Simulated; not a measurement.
## Structure search: one CrB₃P₄ candidate

Computed with an electronic-structure code, DFT PBE, scalar-relativistic, plane waves, PAW. Cutoff 420 eV, Gaussian smearing, Γ-centred meshes. Cell and atoms relax first on a coarse mesh, the cell is then made exact in the group found at 0.06 to 0.08 Å, and last on a converged mesh; the steps can't lower the symmetry of their start. Collinear spin, starting moments Cr 3.0 μB.

The cell of CrB₃P₄ is invented: species swapped into a database cell of TaCu3Se4 (P-43m, No. 215), with Cr on the Ta sites, B on the Cu sites and P on the Se sites. Lengths were set from tabulated atomic sizes, so they are only a guess.

```yaml
crystal:
  lattice:
    - [4.99319, 0.00000, 0.00000]
    - [0.00000, 4.99319, 0.00000]
    - [0.00000, 0.00000, 4.99319]
  atoms:
    - { symbol: Cr, position: [0.00000, 0.00000, 0.00000] }
    - { symbol: B, position: [0.50000, 0.00000, 0.00000] }
    - { symbol: B, position: [0.00000, 0.00000, 0.50000] }
    - { symbol: B, position: [0.00000, 0.50000, 0.00000] }
    - { symbol: P, position: [0.24884, 0.24884, 0.24884] }
    - { symbol: P, position: [0.75116, 0.75116, 0.24884] }
    - { symbol: P, position: [0.75116, 0.24884, 0.75116] }
    - { symbol: P, position: [0.24884, 0.75116, 0.75116] }
```

Energies over the elements count from the elements' standard structures at the same level, with no fitted energy shifts. The references include black phosphorus.

Question: Which structure results?

Answer: The symmetry stays P-43m (No. 215). The volume per atom shrinks by 23.2 %, from 15.6 to 11.9 Å³. The shortest distance goes from 2.15 Å (Cr–P) to 2.06 Å (B–P). Conventional cell: a = 4.572 Å. Cr has 4 P at 2.20 Å and 6 B at 2.29 Å; B is surrounded by 4 P at 2.06 Å and 2 Cr at 2.29 Å; P is surrounded by 3 B at 2.06 Å and 1 Cr at 2.20 Å.

Space group P-43m (No. 215). a = 4.572 Å, b = 4.572 Å, c = 4.572 Å, α = 90.00°, β = 90.00°, γ = 90.00°
```json
{"atom": "Cr", "site": "1a", "symmetry": "-43m", "x": "0.0000", "y": "0.0000", "z": "0.0000"}
{"atom": "B", "site": "3d", "symmetry": "-42.m", "x": "0.5000", "y": "0.0000", "z": "0.0000"}
{"atom": "P", "site": "4e", "symmetry": ".3m", "x": "0.2777", "y": "0.2777", "z": "0.2777"}
```

Question: Give its energy and gap.

Answer: The energy over the elements is +0.12 eV/atom, the gap on the 8×8×8 mesh of the 8-atom cell is 0 eV (a metal) and the net moment per atom is 0.00 μB. The moment by site is all under 0.1 μB.

The separate elements lie lower, so it is unstable against them.

The last run used collinear spin and Gaussian smearing of 0.10 eV. The reference form of P is held partly by dispersion forces, which this level lacks. A structure relaxed within its symmetry needn't be a true minimum. Another cell of the same search, in P-43m, lies 144 meV/atom lower, so this cell isn't the stable form at this level. Site moments count only spheres around the atoms; the net moment includes the space between them.

Time and hardware: 3 of the runs behind this (PBE cell relaxation; inputs of 8 atoms) took 20 to 69 s of wall time each, on one thread of Intel Xeon Platinum 8488C (Sapphire Rapids). Launch command: `dft run input.yaml --threads 1 --pin off --max-ram 2560MiB --backend cpu --events-out ev --progress --plain --runs-dir out`. The hosts were shared with other jobs. The program was a development build.
